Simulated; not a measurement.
Theory: DFT PBE, scalar-relativistic, plane waves, PAW. Settings: cutoff 420 eV, Γ-centred meshes spaced at most about 0.3 Å⁻¹ (2π included), Gaussian smearing. No spin polarisation.

Temperature and zero-point effects are left out.

Two forms of SiSbS3 were relaxed alike.

A.

Space group P-3 (No. 147). a = 6.492 Å, b = 6.492 Å, c = 7.824 Å, α = 90.00°, β = 90.00°, γ = 120.00°
| atom | site | symmetry | x | y | z |
| --- | --- | --- | --- | --- | --- |
| Si | 2c | 3.. | 0.0000 | 0.0000 | 0.8533 |
| Sb | 2d | 3.. | 0.6667 | 0.3333 | 0.9549 |
| S | 6g | 1 | 0.6961 | 0.0209 | 0.7644 |

B.

Space group R-3:H (No. 148). a = 6.482 Å, b = 6.482 Å, c = 22.603 Å, α = 90.00°, β = 90.00°, γ = 120.00°
```tsv
atom	site	symmetry	x	y	z
Si	6c	3.	0.0000	0.0000	0.0503
Sb	6c	3.	0.3333	0.6667	0.3329
S	18f	1	0.6810	0.0001	0.0777
```

Question: Which form is favoured at zero pressure, and by what margin per atom?

Answer: They are level within the accuracy (2 meV/atom apart, with A the lower in these runs). A has space group P-3 (No. 147), 28.6 Å³/atom and a gap of 1.33 eV on its mesh; B has space group R-3 (No. 148), 27.4 Å³/atom and a gap of 1.28 eV. Counting S atoms around Sb and Si (those within 1.25 times the shortest such distance or 1.15 times the sum of covalent radii, 1.27 where that leaves under three; a plus sign parts nearer from farther groups), A has Si 3, Sb 3+3 and B has Si 3, Sb 6. A and B both hold Si–Si pairs. In A, Si is surrounded by 3 S at 2.16 Å and 1 Si at 2.30 Å; Sb has 3 S at 2.60 Å and 3 S at 3.20 Å; S has 1 Si at 2.16 Å and 1 Sb at 2.60 Å. In B, Si has 3 S at 2.16 Å and 1 Si at 2.27 Å; around Sb lie 6 S at 2.82–2.83 Å; around S lie 1 Si at 2.16 Å and 2 Sb at 2.82–2.83 Å. Both come from invented guesses.

Weakly bound directions are ill-defined at this level, which has no dispersion term (P-3, R-3), and this can change margins and order among such cells. These runs have no spin–orbit coupling, which can matter for Sb. Kohn–Sham gaps at this level usually fall short of measured ones. The missing spin–orbit coupling can work the other way here. Cells relaxed within their symmetry can be saddle points.
